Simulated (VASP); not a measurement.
# LuSb in VASP: one cell, several levels of theory

Aim: gap, levels, forces and stress of zincblende LuSb, under -5.7 % biaxial strain in x and y, z held at fixed geometry. Runs: PBE, r2SCAN. The results are then set beside those of the unnamed code for the same cell. This is a trial cell built on a prototype, not taken from a measured structure, and it needn't be the compound's ground state.

The runs shown are made with VASP 6.6.1. PAW datasets, plane waves. Spin-unpolarised throughout. Whether this structure exists isn't addressed.

### 1 The cell

The cell comes from an earlier relaxation with r2SCAN in another program, then strained, with the atoms relaxed again.

It is tetragonal, I-4m2 (No. 119); conventional cell a = 4.535 Å, c = 6.804 Å, 34.98 Å³ an atom. Around Lu lie 4 Sb at 2.83 Å; around Sb lie 4 Lu at 2.83 Å.

The structure in full:

```xyz
2
Lattice="0.0000 3.2068 3.4020 3.2068 0.0000 3.4020 3.2068 3.2068 0.0000" Properties=species:S:1:pos:R:3 pbc="T T T"
Lu    0.0000    0.0000    0.0000
Sb    1.6034    1.6034    1.7010
```

### 2 PBE

The input, INCAR:

```
ENCUT = 520.000000
SIGMA = 0.020000
EDIFF = 1.00e-07
GGA = PE
PREC = Accurate
IBRION = -1
ISIF = 2
ISMEAR = -1
NBANDS = 14
NELM = 120
NSW = 0
LASPH = .TRUE.
LCHARG = .FALSE.
LWAVE = .FALSE.
LREAL = .FALSE.
```

The input, KPOINTS:

```
KPOINTS created by Atomic Simulation Environment
0
Gamma
6 6 6
0 0 0
```

The input, KPOINTS_OPT:

```
special points
6
Reciprocal
0.0000000000 0.0000000000 0.0000000000 1
-0.5000000000 -0.5000000000 0.0000000000 1
-0.3750000000 -0.3750000000 0.2500000000 1
-0.3750000000 0.0000000000 0.3750000000 1
0.0000000000 0.0000000000 0.5000000000 1
-0.5000000000 -0.2500000000 0.2500000000 1
```

The input, POSCAR:

```
Lu Sb
 1.0000000000000000
     0.0000000000000000    3.2067618763999999    3.4020389097999999
     3.2067618763999999    0.0000000000000000    3.4020389097999999
     3.2067618763999999    3.2067618763999999    0.0000000000000000
 Lu  Sb
   1   1
Cartesian
  0.0000000000000000  0.0000000000000000  0.0000000000000000
  1.6033809381999999  1.6033809381999999  1.7010194549000004
```

The run uses the recommended PBE PAW datasets (14 valence electrons a neutral cell).

Command:

```bash
mpirun -np 1 vasp_std
```

Standard output, without the iteration lines:

```text
POSCAR found type information on POSCAR LuSb
 POSCAR found :  2 types and       2 ions
 LDA part: xc-table for (Slater+PW92), standard interpolation
 POSCAR, INCAR and KPOINTS ok, starting setup
 FFT: planning ... GRIDC
 FFT: planning ... GRID_SOFT
 FFT: planning ... GRID
 WAVECAR not read
 entering main loop
 Start KPOINTS_OPT (optional k-point list driver)
k-point batch [1-6\6]
```

OSZICAR:

```text
N       E                     dE             d eps       ncg     rms          rms(c)
DAV:   1     0.427999445567E+02    0.42800E+02   -0.61460E+03  1260   0.942E+02
DAV:   2    -0.793665072666E+01   -0.50737E+02   -0.47665E+02  1440   0.345E+02
DAV:   3    -0.982382491858E+01   -0.18872E+01   -0.18804E+01  1242   0.451E+01
DAV:   4    -0.984273121739E+01   -0.18906E-01   -0.18895E-01  1212   0.365E+00
DAV:   5    -0.984364604108E+01   -0.91482E-03   -0.91479E-03  1260   0.770E-01    0.208E+01
DAV:   6    -0.947340293125E+01    0.37024E+00   -0.53320E-01  1422   0.777E+00    0.130E+01
DAV:   7    -0.945566390195E+01    0.17739E-01   -0.42247E-01  1416   0.742E+00    0.153E+00
DAV:   8    -0.944393464361E+01    0.11729E-01   -0.60050E-02  1500   0.313E+00    0.330E-01
DAV:   9    -0.944417734117E+01   -0.24270E-03   -0.20485E-03  1374   0.420E-01    0.171E-01
DAV:  10    -0.944434755071E+01   -0.17021E-03   -0.35972E-04  1464   0.173E-01    0.684E-02
DAV:  11    -0.944436571090E+01   -0.18160E-04   -0.13489E-04  1380   0.149E-01    0.556E-02
DAV:  12    -0.944436770951E+01   -0.19986E-05   -0.89226E-06  1362   0.219E-02    0.277E-02
DAV:  13    -0.944436666394E+01    0.10456E-05   -0.36694E-06  1422   0.230E-02    0.114E-03
DAV:  14    -0.944436664116E+01    0.22772E-07   -0.32589E-07  1304   0.653E-03
   1 F= -.94443666E+01 E0= -.94443666E+01  d E =-.134101E-10
       N       E                     dE             ncg
DAV:   1     0.615119907121E+03   -0.26080E+04      252
DAV:   2     0.316381907363E+03   -0.29874E+03      282
DAV:   3     0.305954513140E+03   -0.10427E+02      252
DAV:   4     0.305843716321E+03   -0.11080E+00      236
DAV:   5     0.305838383681E+03   -0.53326E-02      236
DAV:   6     0.305838179675E+03   -0.20401E-03      268
DAV:   7     0.305838176157E+03   -0.35177E-05      236
DAV:   8     0.305838176043E+03   -0.11403E-06      204
DAV:   9     0.305838176035E+03   -0.82352E-08      156
```

The lines after F= are the extra pass for the points of KPOINTS_OPT, at fixed density; their E is not a total energy.

From OUTCAR:

```text
k-points           NKPTS =     30   k-points in BZ     NKDIM =     30   number of bands    NBANDS=     14

   NELECT =      14.0000    total number of electrons

   dimension x,y,z NGX =    36 NGY =   36 NGZ =   36
   dimension x,y,z NGXF=    72 NGYF=   72 NGZF=   72

  energy-cutoff  :      520.00
  volume of cell :       69.97
      direct lattice vectors                 reciprocal lattice vectors
     0.000000000  3.206761876  3.402038910    -0.155920526  0.155920526  0.146970688
     3.206761876  0.000000000  3.402038910     0.155920526 -0.155920526  0.146970688
     3.206761876  3.206761876  0.000000000     0.155920526  0.155920526 -0.146970688

 k-points in reciprocal lattice and weights: KPOINTS created by Atomic Simulation Env
   0.00000000  0.00000000  0.00000000       0.005
   0.16666667  0.00000000  0.00000000       0.037
   0.33333333  0.00000000  0.00000000       0.037
   0.50000000 -0.00000000  0.00000000       0.019
   0.16666667  0.16666667  0.00000000       0.009
   0.33333333  0.16666667  0.00000000       0.037
   0.50000000  0.16666667  0.00000000       0.037
  -0.33333333  0.16666667  0.00000000       0.037
[... 22 more k-points ...]

 E-fermi :   2.9542

 k-point     1 :       0.0000    0.0000    0.0000
  band No.  band energies     occupation
      1     -23.8523      2.00000
      2     -23.8523      2.00000
      3     -23.8288      2.00000
      4      -6.1881      2.00000
      5       1.7538      2.00000
      6       1.8647      2.00000
      7       1.8647      2.00000
      8       5.3375      0.00000
      9       5.7462      0.00000
     10       5.8517      0.00000
     11       9.1777      0.00000
     12       9.5406      0.00000
     13       9.5406      0.00000
     14      10.1245      0.00000

 k-point     2 :       0.1667    0.0000    0.0000
  band No.  band energies     occupation
      1     -23.8597      2.00000
      2     -23.8534      2.00000
      3     -23.8320      2.00000
      4      -5.9899      2.00000
      5       1.2220      2.00000
      6       1.8501      2.00000
      7       1.9646      2.00000
      8       5.3352      0.00000
      9       5.6691      0.00000
     10       6.5906      0.00000
     11       8.0839      0.00000
     12       9.2771      0.00000
     13       9.5330      0.00000
     14       9.7754      0.00000

 k-point     3 :       0.3333    0.0000    0.0000
  band No.  band energies     occupation
      1     -23.8758      2.00000
      2     -23.8556      2.00000
      3     -23.8369      2.00000
      4      -5.5443      2.00000
      5       0.3769      2.00000
      6       1.9187      2.00000
      7       2.1396      2.00000
      8       5.5145      0.00000
      9       5.6556      0.00000
     10       6.1088      0.00000
     11       7.5224      0.00000
     12       8.3088      0.00000
     13       8.3585      0.00000
     14      10.3733      0.00000

 k-point     4 :       0.5000   -0.0000    0.0000
  band No.  band energies     occupation
      1     -23.8842      2.00000
      2     -23.8567      2.00000
      3     -23.8390      2.00000
      4      -5.2884      2.00000
      5       0.0225      2.00000
      6       1.9277      2.00000
      7       2.2073      2.00000
      8       5.3519      0.00000
      9       5.9458      0.00000
     10       5.9761      0.00000
     11       7.1513      0.00000
     12       7.5063      0.00000
     13       7.7197      0.00000
     14      12.1043      0.00000

 k-point     5 :       0.1667    0.1667    0.0000
  band No.  band energies     occupation
      1     -23.8551      2.00000
      2     -23.8551      2.00000
      3     -23.8378      2.00000
      4      -5.9352      2.00000
      5       1.0631      2.00000
      6       1.9934      2.00000
      7       1.9934      2.00000
      8       4.8465      0.00000
      9       5.9923      0.00000
     10       6.8377      0.00000
     11       8.2310      0.00000
     12       8.7141      0.00000
     13       8.7141      0.00000
     14       9.6472      0.00000

[... the tables of k-points 6 to 30 left out ...]

  Total        2.9167046      2.9167046      3.0244588      0.0000000      0.0000000     -0.0000000
  in kB       66.7882907     66.7882907     69.2557049      0.0000000      0.0000000     -0.0000000
  external PRESSURE =      67.6107621 kB  Pullay stress =       0.0000000 kB

 POSITION                                       TOTAL-FORCE (eV/Angst)
 -----------------------------------------------------------------------------------
      0.00000      0.00000      0.00000        -0.000000     -0.000000     -0.000000
      1.60338      1.60338      1.70102         0.000000      0.000000      0.000000
 -----------------------------------------------------------------------------------
    total drift:                               -0.000000     -0.000000     -0.000000

  FREE ENERGIE OF THE ION-ELECTRON SYSTEM (eV)
  ---------------------------------------------------
  free  energy   TOTEN  =        -9.4443666412 eV

  energy  without entropy=       -9.4443666412  energy(sigma->0) =       -9.44436664
```

Hardware: 1 MPI rank of Intel Xeon Platinum 8488C, shared host.

The levels at the points of KPOINTS_OPT are read from vasprun.xml.

Band energies at the special points (eV, zero at the top of v, the last band that the electrons fill by count):

| point | v−1 | v | c | c+1 |
| --- | --- | --- | --- | --- |
| Γ | -0.68 | -0.68 | 2.79 | 3.20 |
| X | 0.00 | 0.00 | 1.12 | 2.45 |
| U | -1.16 | -0.08 | 1.53 | 3.11 |
| K | -1.22 | -0.33 | 1.52 | 3.06 |
| L | -0.62 | -0.34 | 2.80 | 3.40 |
| W | -1.57 | -0.35 | 1.55 | 3.05 |

Gap with PBE: 1.12 eV, direct (X). The pressure is 6.76 GPa; the forces vanish within 0.01 eV/Å.

### 3 r2SCAN

The input, INCAR:

```
ENCUT = 520.000000
SIGMA = 0.010000
EDIFF = 1.00e-07
ALGO = Normal
METAGGA = R2SCAN
PREC = Accurate
IBRION = -1
ISIF = 2
ISMEAR = 0
NBANDS = 14
NELM = 120
NSW = 0
LASPH = .TRUE.
LCHARG = .FALSE.
LWAVE = .FALSE.
LREAL = .FALSE.
```

KPOINTS is that of step 2.

KPOINTS_OPT is that of step 2.

POSCAR is that of step 2.

Command:

```bash
mpirun -np 1 vasp_std
```

Printed to the terminal (iteration lines stand in OSZICAR):

```text
POSCAR found type information on POSCAR LuSb
 POSCAR found :  2 types and       2 ions
 -----------------------------------------------------------------------------
|                                                                             |
|                                                                             |
|     You enforced a specific xc type in the INCAR file but a different       |
|     I HOPE YOU KNOW WHAT YOU ARE DOING!                                     |
|                                                                             |
 -----------------------------------------------------------------------------

 LDA part: xc-table for (None), standard interpolation
 POSCAR, INCAR and KPOINTS ok, starting setup
 FFT: planning ... GRIDC
 FFT: planning ... GRID_SOFT
 FFT: planning ... GRID
 WAVECAR not read
 entering main loop
 Start KPOINTS_OPT (optional k-point list driver)
k-point batch [1-6\6]
```

OSZICAR:

```text
N       E                     dE             d eps       ncg     rms          rms(c)
DAV:   1    -0.128453828472E+02   -0.12845E+02   -0.62896E+03  1254   0.976E+02
DAV:   2    -0.647904947132E+02   -0.51945E+02   -0.48906E+02  1434   0.352E+02
DAV:   3    -0.667776626685E+02   -0.19872E+01   -0.19801E+01  1272   0.482E+01
DAV:   4    -0.667974012790E+02   -0.19739E-01   -0.19726E-01  1120   0.379E+00
DAV:   5    -0.667984474078E+02   -0.10461E-02   -0.10461E-02  1344   0.918E-01    0.244E+01
DAV:   6    -0.650971442837E+02    0.17013E+01   -0.75948E-01  1428   0.179E+01    0.135E+01
DAV:   7    -0.651053177342E+02   -0.81735E-02   -0.46690E-01  1532   0.794E+00    0.229E+00
DAV:   8    -0.651033965093E+02    0.19212E-02   -0.19976E-02  1430   0.161E+00    0.583E-01
DAV:   9    -0.651032206608E+02    0.17585E-03   -0.56811E-03  1514   0.930E-01    0.291E-01
DAV:  10    -0.651032462701E+02   -0.25609E-04   -0.49771E-04  1556   0.236E-01    0.146E-01
DAV:  11    -0.651032600536E+02   -0.13784E-04   -0.76135E-05  1374   0.955E-02    0.406E-02
DAV:  12    -0.651032641859E+02   -0.41323E-05   -0.48940E-06  1462   0.244E-02    0.254E-02
DAV:  13    -0.651032646881E+02   -0.50215E-06   -0.24209E-06  1492   0.186E-02    0.922E-04
DAV:  14    -0.651032644660E+02    0.22204E-06   -0.92689E-08   618   0.296E-03    0.125E-03
DAV:  15    -0.651032643904E+02    0.75644E-07   -0.20792E-08   588   0.599E-03
   1 F= -.65103264E+02 E0= -.65103264E+02  d E =-.120692E-36
       N       E                     dE             ncg
DAV:   1     0.570739770213E+03   -0.26524E+04      252
DAV:   2     0.259960134998E+03   -0.31078E+03      290
DAV:   3     0.249173231890E+03   -0.10787E+02      258
DAV:   4     0.249063352722E+03   -0.10988E+00      208
DAV:   5     0.249055218838E+03   -0.81339E-02      280
DAV:   6     0.249055056870E+03   -0.16197E-03      224
DAV:   7     0.249055051987E+03   -0.48838E-05      272
DAV:   8     0.249055051863E+03   -0.12320E-06      208
DAV:   9     0.249055051860E+03   -0.33436E-08      168
```

From OUTCAR:

```text
k-points           NKPTS =     30   k-points in BZ     NKDIM =     30   number of bands    NBANDS=     14

   NELECT =      14.0000    total number of electrons

   dimension x,y,z NGX =    36 NGY =   36 NGZ =   36
   dimension x,y,z NGXF=    72 NGYF=   72 NGZF=   72

  energy-cutoff  :      520.00
  volume of cell :       69.97
      direct lattice vectors                 reciprocal lattice vectors
     0.000000000  3.206761876  3.402038910    -0.155920526  0.155920526  0.146970688
     3.206761876  0.000000000  3.402038910     0.155920526 -0.155920526  0.146970688
     3.206761876  3.206761876  0.000000000     0.155920526  0.155920526 -0.146970688

 k-points in reciprocal lattice and weights: KPOINTS created by Atomic Simulation Env
   0.00000000  0.00000000  0.00000000       0.005
   0.16666667  0.00000000  0.00000000       0.037
   0.33333333  0.00000000  0.00000000       0.037
   0.50000000 -0.00000000  0.00000000       0.019
   0.16666667  0.16666667  0.00000000       0.009
   0.33333333  0.16666667  0.00000000       0.037
   0.50000000  0.16666667  0.00000000       0.037
  -0.33333333  0.16666667  0.00000000       0.037
[... 22 more k-points ...]

 E-fermi :   2.3863

 k-point     1 :       0.0000    0.0000    0.0000
  band No.  band energies     occupation
      1     -25.0443      2.00000
      2     -25.0443      2.00000
      3     -25.0217      2.00000
      4      -6.6909      2.00000
      5       1.5269      2.00000
      6       1.6424      2.00000
      7       1.6424      2.00000
      8       5.5628      0.00000
      9       6.0411      0.00000
     10       6.1317      0.00000
     11       9.4467      0.00000
     12       9.7756      0.00000
     13       9.7756      0.00000
     14      10.4111      0.00000

 k-point     2 :       0.1667    0.0000    0.0000
  band No.  band energies     occupation
      1     -25.0520      2.00000
      2     -25.0454      2.00000
      3     -25.0251      2.00000
      4      -6.4868      2.00000
      5       1.0199      2.00000
      6       1.6244      2.00000
      7       1.7439      2.00000
      8       5.5113      0.00000
      9       5.8497      0.00000
     10       6.9918      0.00000
     11       8.3237      0.00000
     12       9.5337      0.00000
     13       9.7530      0.00000
     14      10.0775      0.00000

 k-point     3 :       0.3333    0.0000    0.0000
  band No.  band energies     occupation
      1     -25.0690      2.00000
      2     -25.0478      2.00000
      3     -25.0301      2.00000
      4      -6.0282      2.00000
      5       0.1590      2.00000
      6       1.6948      2.00000
      7       1.9255      2.00000
      8       5.6875      0.00000
      9       5.8315      0.00000
     10       6.3112      0.00000
     11       7.8760      0.00000
     12       8.5418      0.00000
     13       8.5445      0.00000
     14      10.7565      0.00000

 k-point     4 :       0.5000   -0.0000    0.0000
  band No.  band energies     occupation
      1     -25.0779      2.00000
      2     -25.0490      2.00000
      3     -25.0323      2.00000
      4      -5.7646      2.00000
      5      -0.2143      2.00000
      6       1.7074      2.00000
      7       1.9993      2.00000
      8       5.5520      0.00000
      9       6.1350      0.00000
     10       6.1650      0.00000
     11       7.3518      0.00000
     12       7.6556      0.00000
     13       8.0343      0.00000
     14      12.4474      0.00000

 k-point     5 :       0.1667    0.1667    0.0000
  band No.  band energies     occupation
      1     -25.0472      2.00000
      2     -25.0472      2.00000
      3     -25.0312      2.00000
      4      -6.4310      2.00000
      5       0.8675      2.00000
      6       1.7681      2.00000
      7       1.7681      2.00000
      8       4.9906      0.00000
      9       6.1966      0.00000
     10       7.2540      0.00000
     11       8.5065      0.00000
     12       8.8993      0.00000
     13       8.8993      0.00000
     14       9.9579      0.00000

[... the tables of k-points 6 to 30 left out ...]

  Total        2.6583616      2.6583616      2.6624115      0.0000000      0.0000000      0.0000000
  in kB       60.8726131     60.8726131     60.9653502      0.0000000      0.0000000      0.0000000
  external PRESSURE =      60.9035255 kB  Pullay stress =       0.0000000 kB

 POSITION                                       TOTAL-FORCE (eV/Angst)
 -----------------------------------------------------------------------------------
      0.00000      0.00000      0.00000         0.000000     -0.000000      0.000000
      1.60338      1.60338      1.70102        -0.000000      0.000000      0.000000
 -----------------------------------------------------------------------------------
    total drift:                                0.000000      0.000000     -0.000002

  FREE ENERGIE OF THE ION-ELECTRON SYSTEM (eV)
  ---------------------------------------------------
  free  energy   TOTEN  =       -65.1032643904 eV

  energy  without entropy=      -65.1032643904  energy(sigma->0) =      -65.10326439
```

Hardware: 1 MPI rank of Intel Xeon Platinum 8488C, shared host.

The levels at the points of KPOINTS_OPT are read from vasprun.xml.

Near the gap, in eV above the top of the last filled band v; c is the band after it:

| point | v−1 | v | c | c+1 |
| --- | --- | --- | --- | --- |
| Γ | -0.66 | -0.66 | 3.26 | 3.74 |
| X | 0.00 | 0.00 | 1.43 | 2.94 |
| U | -1.14 | -0.06 | 1.86 | 3.51 |
| K | -1.20 | -0.33 | 1.85 | 3.48 |
| L | -0.59 | -0.30 | 3.25 | 3.84 |
| W | -1.56 | -0.35 | 1.87 | 3.42 |

Gap with r2SCAN: 1.43 eV, direct (X). Pressure: 6.09 GPa; the forces vanish within 0.01 eV/Å.

### 4 Summary

| level | gap (eV) | pressure (GPa) | unnamed code: gap (eV) | unnamed code: pressure (GPa) |
| --- | --- | --- | --- | --- |
| PBE | 1.12 | 6.76 | 1.12 | 6.72 |
| r2SCAN | 1.43 | 6.09 | 1.43 | 6.21 |

The gap runs from 1.12 eV (PBE) to 1.43 eV (r2SCAN). Spin-orbit coupling is left out, though the cell holds Lu (Z = 71); in an element this heavy it can shift bands and gaps by tenths of an eV. The pressure is highest with PBE (6.8 GPa) and lowest with r2SCAN (6.1 GPa), which orders the cells that they would relax to. The two programs agree on the gap within 0.01 eV, far less than the spread between functionals. The two codes have different PAW datasets and cutoffs. VASP's cell holds 14 valence electrons and the unnamed code's 40.

Wall times with 2 atoms in the input: PBE single point, 41 s; r2SCAN single point, 2.1 min. They ran on one MPI rank of Intel Xeon Platinum 8488C. This isn't a like-for-like benchmark. The machines were shared with other jobs.
